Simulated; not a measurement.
Theory: DFT PBE, scalar-relativistic, plane waves, PAW. All cells share a 420 eV cutoff and Γ-centred k meshes spaced about 0.3 Å⁻¹ or finer (0.25 for metals, 2π included). No spin polarisation.

Temperature and zero-point effects are left out.

Compare these two cells of Ga₃BSb₂, each relaxed at this level.

1.

```
CELL_PARAMETERS angstrom
3.66981 0.00000 0.00000
0.00000 4.30019 0.00000
0.00000 0.00000 8.21854
ATOMIC_POSITIONS crystal
Ga 0.50000 0.00000 0.87361
Ga 0.50000 0.00000 0.27455
Ga 0.50000 0.50000 0.50011
B 0.50000 0.50000 0.22072
Sb 0.00000 0.50000 0.04595
Sb 0.00000 0.00000 0.58506
```

2.

```
CELL_PARAMETERS angstrom
3.48154 0.00000 0.00000
-1.74077 3.01510 0.00000
0.00000 0.00000 11.38586
ATOMIC_POSITIONS crystal
Ga 0.33333 0.66667 0.08841
Ga 0.66667 0.33333 0.91159
Ga 0.00000 0.00000 0.50000
B 0.00000 0.00000 0.00000
Sb 0.33333 0.66667 0.69376
Sb 0.66667 0.33333 0.30624
```

**Question.** Which form is favoured at zero pressure, and by what margin per atom?

**Answer.** Cell 1 is lower, by 29 meV/atom. Cell 1 has space group Pmm2 (No. 25), 21.6 Å³/atom and no gap on its mesh; cell 2 has space group P-3m1 (No. 164), 19.9 Å³/atom and no gap. The shortest distance is 2.20 Å (Ga–B) in cell 1 and 2.25 Å (Ga–B) in cell 2. The lower one is the more open, so pressure narrows the difference. Even the lower one lies +0.28 eV/atom against the reference forms of the elements (uncorrected), so neither is stable at this level. In cell 1, Ga on its first site has 6 Sb at 3.00–3.16 Å, 1 Ga at 3.30 Å, 2 B at 3.57 Å and 4 Ga at 3.67–3.75 Å; B is surrounded by 3 Ga at 2.20–2.30 Å, 2 Sb at 2.33 Å and 2 Ga at 3.57 Å; around Sb on its first site lie 2 B at 2.33 Å and 4 Ga at 3.16 Å; 3 more sites not described. In cell 2, around Ga on a site of symmetry 3m lie 3 B at 2.25 Å, 3 Ga at 2.84 Å and 3 Sb at 3.19 Å; B has 6 Ga at 2.25 Å; around Sb lie 3 Ga at 2.98 Å, 3 Ga at 3.19 Å and 6 Sb at 3.48 Å; 1 more site not described. Both come from trial cells of a structure search, whose lowest cell (P3m1, 21.9 Å³/atom) lies 27 meV/atom below the lower of the two.

The k mesh leaves some 4 meV/atom of noise in the energy of each metallic cell. Spin–orbit coupling, which can matter for Sb, is left out. Cells relaxed within their symmetry can be saddle points. Some candidate types were left out of the draw beforehand, so a known form may be missing.

Time and hardware: 3 of the runs behind this (PBE cell relaxation; inputs of 6 atoms) took 87 s to 8.6 min of wall time each, on 1 to 4 threads of Intel Xeon at 2.5 GHz (Skylake/Cascade Lake). Launch command of the longest: `dft run input.yaml --threads 1 --pin off --max-ram 2560MiB --backend cpu --events-out ev --progress --plain --runs-dir out`. The hosts were shared, and the program was a development build.
